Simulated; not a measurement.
Start of a relaxation of Ge5S:

```
Ge S
1.0
    -2.68909    2.68909    3.97305
     2.68909   -2.68909    3.97305
     2.68909    2.68909   -3.97305
Ge S
5 1
Cartesian
  1.3445 1.3445 1.9865
  1.3445 1.3445 -1.9865
  -1.3445 1.3445 1.9865
  1.3445 -1.3445 1.9865
  0.0000 0.0000 0.0000
  0.0000 0.0000 3.9731
```

These are results of DFT PBE, scalar-relativistic, plane waves, PAW, not measurements. Cutoff 420 eV, Gaussian smearing, Γ-centred meshes. Cell and atoms relax first on a coarse mesh and then on a finer one. In between, the cell is made exact in the group found at 0.06 Å. In metals the finer mesh still leaves noise of several meV/atom or more. The steps can't lower the symmetry of their start. No spin polarisation.

A guess keeps its type if space group and coordination stay and the shape of the cell changes little (axis ratios within about 15 %, angles within 6°); the volume may change.

Task: Will the relaxed cell still be of the starting type?

Result: It keeps its type. The symmetry stays I4/mmm (No. 139). The volume per atom grows by 12.6 %, from 19.2 to 21.6 Å³. The shortest distance goes from 2.69 Å (Ge–Ge) to 2.82 Å (Ge–S and Ge–Ge). The ratio c/a of the conventional cell changes by a factor of 0.92. Counting neighbours within 15 % of an atom's shortest distance, the start has Ge 8, S 8 and the end Ge 8, S 8.

The last run used a 10×10×10 mesh for its 6-atom cell and Gaussian smearing of 0.10 eV. A structure relaxed within its symmetry needn't be a true minimum. Another cell of Ge5S relaxed alike, in P-6m2, lies 44 meV/atom lower, so this cell isn't the stable form at this level.

Wall times with 6 atoms in the input, where recorded: PBE single point, 6 s; PBE cell relaxation (3 runs), 43 s to 14 min each. They ran on one thread of Intel Xeon Platinum 8259CL (Skylake/Cascade Lake). Launch command: `dft run input.yaml --threads 1 --pin off --max-ram 2560MiB --backend cpu --events-out ev --progress --plain --runs-dir out`. This isn't a like-for-like benchmark. The hosts were shared, and the program was a development build.
